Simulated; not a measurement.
The calculation used DFT PBE, scalar-relativistic, plane waves, PAW, and for the lanthanide a 4f-in-core norm-conserving potential. Settings: cutoff 690 eV, Γ-centred meshes spaced at most about 0.3 Å⁻¹, and about 0.25 Å⁻¹ or finer for metals (2π included), Gaussian smearing. No spin polarisation.

All energies are static (0 K, no zero-point motion).

Compare these two cells of TmTaSe4, each relaxed at this level.

A. Space group F-43m (No. 216), cubic, a = 9.864 Å. Tm has 12 Se at 4.14 Å and 4 Ta at 4.27 Å; Ta is surrounded by 4 Se at 2.36 Å and 4 Tm at 4.27 Å; Se is surrounded by 1 Ta at 2.36 Å, 3 Se at 3.12 Å, 3 Se at 3.86 Å and 3 Tm at 4.14 Å.

B. Space group P6/mmm (No. 191), hexagonal, a = 4.713 Å, c = 6.414 Å. Tm is surrounded by 2 Ta at 3.21 Å and 12 Se at 3.23 Å; around Ta lie 12 Se at 3.09 Å and 2 Tm at 3.21 Å; Se is surrounded by 3 Se at 2.72 Å, 1 Se at 2.95 Å, 3 Ta at 3.09 Å, 3 Tm at 3.23 Å and 1 Se at 3.47 Å.

Problem. Which would you expect to be lower, and how large is the difference?

Solution. B is lower, by 122 meV/atom. A has space group F-43m (No. 216), 40.0 Å³/atom and no gap on its mesh; B has space group P6/mmm (No. 191), 20.6 Å³/atom and no gap. Counting Se atoms around Ta and Tm (those within 1.25 times the shortest such distance or 1.15 times the sum of covalent radii, 1.27 where that leaves under three; the shortest distance is added where it exceeds 1.18 times the sum of covalent radii), A has Tm 12 from 4.1 Å, Ta 4 and B has Tm 12, Ta 12. The denser one is the lower, and pressure would at first widen the difference. Both come from invented guesses. The lowest form computed isn't among them: it has Tm and Ta ordered on fluorite sites, space group P4/mmm (No. 123), 23.7 Å³/atom and lies 0.76 eV/atom below the best shown.

Spin–orbit coupling, which can matter for Ta, is left out. The zero gap of F-43m may come from the functional, which often closes small gaps. Cells relaxed within their symmetry can be saddle points. Some candidate types were left out of the draw beforehand, so a known form may be missing.

The lanthanide is trivalent by construction, without f bands, f moments or other valences.
